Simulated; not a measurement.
Two states of YNiS2

```xyz
8
Lattice="1.8460 3.4964 0.0485 -2.0555 3.6173 -0.0105 0.1902 0.0707 13.0903" Properties=species:S:1:pos:R:3 pbc="T T T"
Y    -1.9971    3.5372    0.1541
Y     1.8183    3.4371    6.6553
S    -0.1073    2.3770    1.1381
S     0.1461    5.0344    7.6325
S     0.0738    2.3384    5.3679
S     0.0593    4.7243   11.9098
Ni    0.0052    2.2512    3.1038
Ni    0.0382    4.7685    9.8292
```

Single point with r2SCAN. Cutoff 500 eV, PAW datasets, 5×5×2 (shifted by 0, 0.5, 0 steps) k mesh, fermi-dirac filling (width 0.0609 eV).

State A: Ni7 up, Ni8 up (collinear spin). State B: Ni7 up, Ni8 down (collinear spin).

Question: Which state is lower, and how do they differ?

Answer: They are level within 1 meV an atom.

```json
{"state": "A", "free energy (meV/atom)": "0.0", "largest moment in a small sphere (μB)": "0.96", "net moment (μB/cell)": "2.00", "gap on mesh (eV)": "0.42", "pressure (GPa)": "14.6", "largest force (eV/Å)": "6.10"}
{"state": "B", "free energy (meV/atom)": "0.5", "largest moment in a small sphere (μB)": "0.95", "net moment (μB/cell)": "0.02", "gap on mesh (eV)": "0.41", "pressure (GPa)": "14.6", "largest force (eV/Å)": "6.10"}
```

Origin: a cell with some sites substituted, so it need not be a known compound. Caveats: an odd or shifted mesh can miss the band edges, so this level's true gap may be smaller; atoms or cell far from equilibrium; gaps of Fe, Co and Ni magnets come out low on these datasets.

Of two timed runs behind this (inputs of 8 atoms), the shorter took 9.5 min of wall time and the longer 13 min, on one thread of Arm Neoverse V1. Launch command: `dft run input.yaml --threads 1 --pin off --max-ram 2560MiB --backend cpu --events-out ev --progress --plain --runs-dir out`. The hosts were shared, and the program was a development build.
